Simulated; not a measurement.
# Ga2As3 under compression: one row to predict

It was reached by relaxing an invented guess, and it needn't be the stable form of this composition.

The calculation used DFT PBE, scalar-relativistic, plane waves, PAW. Cutoff 420 eV, Γ-centred 12×12×2 mesh (10-atom cell), Gaussian smearing of 0.02 eV, no spin polarisation.

```yaml
crystal:
  lattice:
    - [4.03076, 0.00000, 0.00000]
    - [-2.01538, 3.49074, 0.00000]
    - [0.00000, 0.00000, 16.61260]
  atoms:
    - { symbol: Ga, position: [0.00000, 0.00000, 0.44780] }
    - { symbol: Ga, position: [0.33333, 0.66667, 0.64829] }
    - { symbol: Ga, position: [0.33333, 0.66667, 0.04688] }
    - { symbol: Ga, position: [0.66667, 0.33333, 0.24711] }
    - { symbol: As, position: [0.66667, 0.33333, 0.39764] }
    - { symbol: As, position: [0.00000, 0.00000, 0.59840] }
    - { symbol: As, position: [0.33333, 0.66667, 0.79904] }
    - { symbol: As, position: [0.00000, 0.00000, 0.99019] }
    - { symbol: As, position: [0.33333, 0.66667, 0.19709] }
    - { symbol: As, position: [0.66667, 0.33333, 0.86856] }
```

The cell was set to several volumes, with shape and atoms relaxed at each where symmetry leaves them free. Pressure is positive in compression, and energies count from the lowest row.

```csv
row,V (Å³/atom),P (GPa),ΔE (meV/atom),gap on mesh (eV)
1,20.570,10.23,79.3,0.45
2,21.271,6.98,41.8,0.39
3,21.972,?,?,?
4,22.673,1.93,4.1,0.26
5,23.375,0.00,0.0,0.20
6,24.076,-1.61,3.6,0.14
7,24.777,-2.95,13.7,0.09
```

Problem. Find B = −V·ΔP/ΔV from rows 4 and 6 and from rows 1 and 2, and from the two its slope B′ and its value B0 at zero pressure.

Solution. Rows 4 and 6 give −(22.673 + 24.076)/2 × (-1.61 − (1.93))/(24.076 − 22.673) = 59.0 GPa at a mean pressure of 0.16 GPa. Rows 1 and 2 give −(20.570 + 21.271)/2 × (6.98 − (10.23))/(21.271 − 20.570) = 97.0 GPa at a mean pressure of 8.61 GPa. So B′ = (97.0 − 59.0)/(8.61 − (0.16)) = 4.50 and B0 = 59.0 − 4.50 × (0.16) = 58.3 GPa. A third-order Birch–Murnaghan fit to all the energies gives B0 = 58.7 GPa and B′ = 4.8.

Problem. Estimate the pressure and energy of row 3.

Solution. From row 5, V0 = 23.375 × (1 + (0.00)/58.3) = 23.375 Å³/atom. Murnaghan's form P = (B0/B′)·[(V0/V)^B′ − 1] gives (58.3/4.50) × [(23.375/21.972)^4.50 − 1] = 4.16 GPa; the computed pressure is 4.24 GPa, so the estimate is off by -0.08 GPa. The work of compression from row 4, with the mean of the two pressures, gives ΔE = 4.1 + (4.16 + 1.93)/2 × (22.673 − 21.972)/160.2 × 1000 = 17.4 meV/atom (1 eV/Å³ = 160.2 GPa); the computed value is 17.5 meV/atom. Its gap on the mesh is 0.32 eV.

Weakly bound directions are ill-defined at this level, which has no dispersion term. Kohn–Sham gaps at this level usually fall short of measured ones. Small gaps are read on the mesh alone, and bands can cross between its points. All volumes keep the k mesh of the relaxed cell. A later test with randomly moved atoms came back to the same energy, though modes that don't fit the test's cell weren't probed.

Wall time of the runs with 10 atoms in the input, where recorded: PBE cell relaxation (2 runs), 34 s to 5.2 min each; PBE fixed-volume relaxation (6 runs), 3.4 to 4.3 min each. They ran on one thread of Intel Xeon 6975P-C (Granite Rapids). Launch command: `dft run input.yaml --threads 1 --pin off --max-ram 2560MiB --backend cpu --events-out ev --progress --plain --runs-dir out`. The times give a sense of scale, and aren't a controlled comparison. The hosts were shared, so the times are rough. The program was a development build.
